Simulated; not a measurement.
All numbers below come from an electronic-structure code, DFT PBE, scalar-relativistic, plane waves, PAW. All cells share a 420 eV cutoff and Γ-centred k meshes spaced at most about 0.3 Å⁻¹ (2π included). No spin polarisation.

Temperature and zero-point effects are left out.

Compare these two cells of NaHF₂, each relaxed at this level.

1.

```
CELL_PARAMETERS angstrom
-1.78646 2.59632 2.65249
1.78646 -2.59632 2.65249
1.78646 2.59632 -2.65249
ATOMIC_POSITIONS crystal
Na 0.00000 0.50000 0.50000
H 0.50000 0.00000 0.50000
F 0.71971 0.00000 0.71971
F 0.28030 0.00000 0.28030
```

2.

```
CELL_PARAMETERS angstrom
1.76609 1.01965 4.62427
-1.76609 1.01965 4.62427
0.00000 -2.03930 4.62427
ATOMIC_POSITIONS crystal
Na 0.50000 0.50000 0.50000
H 0.00000 0.00000 0.00000
F 0.08267 0.08267 0.08267
F 0.91733 0.91733 0.91733
```

Question: Which form is favoured at zero pressure, and by what margin per atom?

Answer: Cell 2 is lower, by 47 meV/atom. Cell 1 has space group Immm (No. 71), 12.3 Å³/atom and a gap of 6.42 eV on its mesh; cell 2 has space group R-3m (No. 166), 12.5 Å³/atom and a gap of 6.81 eV. Counting F or H atoms around Na (for each partner element, those within 1.25 times its shortest distance or 1.15 times the sum of covalent radii, where it is the nearest in units of that sum or under 1.3), cell 1 has Na 4 and cell 2 has Na 6. Origin: cell 1, invented; cell 2, reached from a cell as deposited in COD, among other starts.

Kohn–Sham gaps at this level usually fall short of measured ones. With hydrogen, zero-point motion can shift such differences by 10 meV/atom or more. Cells relaxed within their symmetry can be saddle points.
